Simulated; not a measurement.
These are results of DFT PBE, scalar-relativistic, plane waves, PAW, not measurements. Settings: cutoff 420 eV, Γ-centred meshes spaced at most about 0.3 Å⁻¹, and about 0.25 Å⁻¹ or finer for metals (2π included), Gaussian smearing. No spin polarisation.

Temperature and zero-point effects are left out.

**Question.** Order these relaxed structures of Yb₂B₂Mo by energy, lowest first, with the energy over the lowest of them.
1. Space group P6/mmm (No. 191), hexagonal, a = 3.767 Å, c = 9.088 Å. Yb has 1 Mo at 2.82 Å; around B lie 3 B at 2.17 Å and 3 Mo at 2.17 Å; Mo has 6 B at 2.17 Å and 2 Yb at 2.82 Å.
2. Space group P-3m1 (No. 164), trigonal, a = 4.354 Å, c = 6.009 Å. Yb has 3 B at 2.57 Å and 3 Mo at 3.01 Å; around B lie 1 B at 1.59 Å, 1 Mo at 2.21 Å and 3 Yb at 2.57 Å; around Mo lie 2 B at 2.21 Å and 6 Yb at 3.01 Å.
3. Space group P-3m1 (No. 164), trigonal, a = 3.320 Å, c = 8.995 Å. Yb is surrounded by 3 B at 2.52 Å, 6 Yb at 3.32 Å and 3 Mo at 3.42 Å; B has 3 Mo at 2.26 Å and 3 Yb at 2.52 Å; around Mo lie 6 B at 2.26 Å, 6 Mo at 3.32 Å and 6 Yb at 3.42 Å.
4. Space group I4/mmm (No. 139), tetragonal, a = 3.763 Å, c = 10.594 Å. Yb is surrounded by 4 B at 2.62 Å, 4 Yb at 2.66 Å and 4 Mo at 3.25 Å; around B lie 1 B at 1.64 Å, 4 Yb at 2.62 Å and 4 Mo at 2.78 Å; Mo is surrounded by 8 B at 2.78 Å and 8 Yb at 3.25 Å.
5. Space group P-6m2 (No. 187), hexagonal, a = 4.519 Å, c = 4.686 Å. Around Yb on its first site lie 2 B at 2.34 Å, 3 B at 2.61 Å, 6 Yb at 3.51 Å and 6 Mo at 3.51 Å; around Yb on its second site lie 3 B at 2.61 Å and 3 Mo at 2.61 Å; around B on its first site lie 2 Mo at 2.34 Å and 3 Yb at 2.61 Å; around Mo lie 2 B at 2.34 Å, 3 B at 2.61 Å, 3 Yb at 2.61 Å and 6 Yb at 3.51 Å; 1 more site not described.

**Answer.** 3 (0 meV/atom), 2 (384 meV/atom), 5 (402 meV/atom), 4 (647 meV/atom), 1 (755 meV/atom). Counting B atoms around Mo and Yb (those within 1.25 times the shortest such distance or 1.15 times the sum of covalent radii, 1.27 where that leaves under three; a plus sign parts nearer from farther groups; the shortest distance is added where it exceeds 1.18 times the sum of covalent radii; a slash parts the counts of unlike sites): cell 3 has Yb 3, Mo 6; cell 2 has Yb 3, Mo 2; cell 5 has Yb 3/2+3, Mo 2+3; cell 4 has Yb 4, Mo 8; cell 1 has Yb 6 from 3.6 Å, Mo 6. Cell 2 holds B–B pairs (shortest 1.59 Å); cell 4 holds B–B pairs (shortest 1.64 Å) (bonds between like non-metal atoms; other contacts aren't counted). All come from invented guesses.

The k mesh leaves some 4 meV/atom of noise in the energy of each metallic cell. The 4f shell of Yb is treated without a Hubbard U. Cells relaxed within their symmetry can be saddle points. Some structure types and database cells were kept out of the candidates from the start, so a known form may be missing.
